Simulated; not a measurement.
input.yaml

```yaml
crystal:
  lattice:
    - [2.2391755298, 0.0, 0.0]
    - [0.0, 2.2391755298, 0.0]
    - [0.0, 0.0, 2.2391755298]
  atoms:
    - { symbol: Fe, position: [0.0, 0.0, 0.0] }
hamiltonian:
  xc: r2scan
  pseudopotentials:
    kind: paw_fr
    paw:
      Fe: "pseudopotentials/Fe.paw"
basis:
  ecutwfc: 500
  fft_grid_basis: typed
kpoints:
  mp_grid: { grid: [14, 14, 14], shift: [0, 0, 0] }
magnetization:
  noncollinear: true
  spin_orbit: true
scf:
  occupations: { method: fermi_dirac, width: 0.1 }
```

Output

```
Engine: dft, x86_64-unknown-linux-gnu
Pseudopotentials: kind: paw_fr
Pseudopotential: Fe, paw_fr, valence charge 16, recommended cutoff 500 eV (meta_gga) 
Functional definition: r2SCAN
  parameter k0 = 0.174
  parameter k1 = 0.065
  parameter a1 = 4.9479
  exchange = r2scan_x(k0 = k0, k1 = k1, a1 = a1)
  correlation = r2scan_c
non-collinear run that drives no moment, with spin-orbit: no starting moment large enough to seed its density (crystal.atoms[].spin), no starting occupations that ask for one, no magnetisation constraint and no magnetic field, so the semilocal B_xc is pinned to zero
Crystal: 1 atoms, lattice volume = 11.227 Å³
Basis set: ecut = 500 eV, 257 PW (Γ), exchange–correlation on 72×72×72 points (64 copies of the dense FFT grid, shifted against one another)
Bands: 24, of which v1, the nominal top of the filled ones, is band 16 counted from 1 (15 counted from 0)
Symmetry: 48 space group operations + 48 with time reversal
Magnetic group: BNS 221.93 (UNI 1595), of the structure as read, at distance tolerance 2.2e-5 Å
k-points: 120 of 2744
Projection manifold: j_resolved (fully-relativistic pseudo-atomic orbitals)
Non-local potential: Fe, projectors of the file, l = 0: 3, l = 1: 4, l = 2: 6, l = 3: 2
PAW form: soft (Blöchl's): semilocal exchange-correlation on the pseudo side does not see the compensation charge
PAW frozen core: Fe, regenerated for the run's functional (the file was generated under x = pbe(κ = 0.804, μ = 0.2195149727645171), c = pbe(β = 0.06672455060314922))
PAW one-centre angular grid: Fe, 590 points (default); XC on 224 Gauss nodes
Initial density: superposition of atomic densities (chi_scale 0.1, normalization cell)
Initial wavefunctions: pseudopotential atomic-orbital guess
Functional: x = r2scan, c = r2scan; τ floored in thin density (d = 2e-4 eV/Å³)
iter 1 solved again at ethr=7.12e-4 eV; its pass at ethr=3.10e-3 eV (dr2=1.14e-1 eV) is discarded
SCF iter   1: F=—  HF=-4482.880145 eV  |F-HF|=—  |Δ(HF+E_count)|=         —  Δρ=5.32e-2  dr2=1.19e-1  dr2_τ=1.30e-2  dr2_m=0.00e0 (ungated)  ethr=7.12e-4  |M|=0.00e0 ∫|m|=0.00e0 μB  |m|>n=0.0e0 m-floor=0.0e0 τ_xc=0.0e0  β_m=0.30  ⟨swp⟩=1.2  Hψ=9514  notcnv=0
SCF iter   2: F=—  HF=-4482.916388 eV  |F-HF|=—  |Δ(HF+E_count)|=   3.62e-2  Δρ=2.81e-2  dr2=2.73e-2  dr2_τ=6.15e-4  dr2_m=0.00e0 (ungated)  ethr=7.12e-4  |M|=0.00e0 ∫|m|=0.00e0 μB  |m|>n=0.0e0 m-floor=0.0e0 τ_xc=0.0e0  β_m=0.44  ⟨swp⟩=2.5  Hψ=2238  notcnv=0
SCF iter   3: F=—  HF=-4482.914765 eV  |F-HF|=—  |Δ(HF+E_count)|=   1.62e-3  Δρ=1.86e-2  dr2=1.50e-2  dr2_τ=4.80e-5  dr2_m=0.00e0 (ungated)  ethr=1.70e-4  |M|=0.00e0 ∫|m|=0.00e0 μB  |m|>n=0.0e0 m-floor=0.0e0 τ_xc=0.0e0  β_m=0.46  ⟨swp⟩=2.3  Hψ=2454  notcnv=0
SCF iter   4: F=—  HF=-4482.915425 eV  |F-HF|=—  |Δ(HF+E_count)|=   6.60e-4  Δρ=2.59e-3  dr2=2.74e-4  dr2_τ=3.51e-6  dr2_m=0.00e0 (ungated)  ethr=9.40e-5  |M|=0.00e0 ∫|m|=0.00e0 μB  |m|>n=0.0e0 m-floor=0.0e0 τ_xc=0.0e0  β_m=0.73  ⟨swp⟩=2.3  Hψ=2568  notcnv=0
SCF iter   5: F=—  HF=-4482.916290 eV  |F-HF|=—  |Δ(HF+E_count)|=   8.65e-4  Δρ=2.88e-3  dr2=5.72e-4  dr2_τ=8.48e-7  dr2_m=0.00e0 (ungated)  ethr=1.71e-6  |M|=0.00e0 ∫|m|=0.00e0 μB  |m|>n=0.0e0 m-floor=0.0e0 τ_xc=0.0e0  β_m=0.73  ⟨swp⟩=2.0  Hψ=2623  notcnv=0
SCF iter   6: F=—  HF=-4482.916173 eV  |F-HF|=—  |Δ(HF+E_count)|=   1.16e-4  Δρ=5.71e-4  dr2=2.15e-5  dr2_τ=4.60e-8  dr2_m=0.00e0 (ungated)  ethr=1.71e-6  |M|=0.00e0 ∫|m|=0.00e0 μB  |m|>n=0.0e0 m-floor=0.0e0 τ_xc=0.0e0  β_m=0.87  ⟨swp⟩=2.3  Hψ=2072  notcnv=0
SCF iter   7: F=—  HF=-4482.916173 eV  |F-HF|=—  |Δ(HF+E_count)|=   1.81e-7  Δρ=2.97e-5  dr2=3.81e-8  dr2_τ=9.22e-10  dr2_m=0.00e0 (ungated)  ethr=6.25e-10  |M|=0.00e0 ∫|m|=0.00e0 μB  |m|>n=0.0e0 m-floor=0.0e0 τ_xc=0.0e0  β_m=0.93  ⟨swp⟩=2.3  Hψ=4882  notcnv=0
SCF iter   8: F=-4482.916173 eV  HF=-4482.916173 eV  |F-HF|=4.22e-8  |Δ(HF+E_count)|=   1.03e-7  Δρ=2.97e-5  dr2=5.81e-8  dr2_τ=1.09e-10  dr2_m=0.00e0 (ungated)  ethr=2.38e-10  |M|=0.00e0 ∫|m|=0.00e0 μB  |m|>n=0.0e0 m-floor=0.0e0 τ_xc=0.0e0  ⟨swp⟩=1.0  Hψ=3869  notcnv=0
SCF 1 converged in 8 iterations: F = -4482.916173 eV  dr2 = 5.81e-8
SCF converged after 8 iterations
Magnetization: |M| = 0.0000 μB,  M = (+0.0000, +0.0000, +0.0000) μB
Absolute magnetization: 0.0000 μB (∫|m|)
  site 0: m = (+0.0000, +0.0000, +0.0000) μB, |m| = 0.0000 μB  (R = 0.92 Å)
Free energy (F): -4482.916173 eV
Harris-Foulkes:  -4482.916173 eV  (|F-HF|=4.22e-8)
Internal energy: -4482.844124 eV  (E = F + TS)
E sigma→0 (E₀):  -4482.880148 eV
Entropy (-TS):   -0.072050 eV (-72.050 meV/atom)
Fermi energy:    18.927865 eV
--- Per-component energies (eV) ---
  E_band       = -229.239386
  E_kinetic    = 356.700953
  E_local      = -2138.556190  (includes V_loc(G=0)·N_el)
  E_nonlocal   = 219.949735
  E_hartree    = 905.493183
  E_xc         = -113.791757
  E_vxc        = -169.190700  (∫ρ·V_xc dr)
  E_paw        = -1376.858202  (= ΣΔE_a)
  E_vpaw       = -321.441611  (= ΣTr[D̂ρ^β])
  E_aug_tail   = 0.000244  (compensation charges beyond the density's cutoff)
  E_vtau       = 12.326358  (kinetic-family band-sum trace: ∫τ·v_τ [+ j·A + Jᵃ·Aᵃ] dr)
  E_ewald      = -2335.492636
  E_core_change = -0.289454  (= ΣΔE_core)
  E_smearing   = -0.072050  (= −TS)
  E_closure    = 0.000000  (closes the sum)
  Σ components = -4482.916173   (vs F -4482.916173, Δ=0.00e0)
```

Launched by

```sh
dft run input.yaml --threads 1 --pin off --max-ram 3584MiB --backend cpu --events-out ev --progress --plain --runs-dir out
```

On 1 thread of Intel(R) Xeon(R) Platinum 8259CL CPU @ 2.50GHz (Skylake/Cascade Lake) (shared host) this took about 22 s of wall time and 21 s of CPU time.
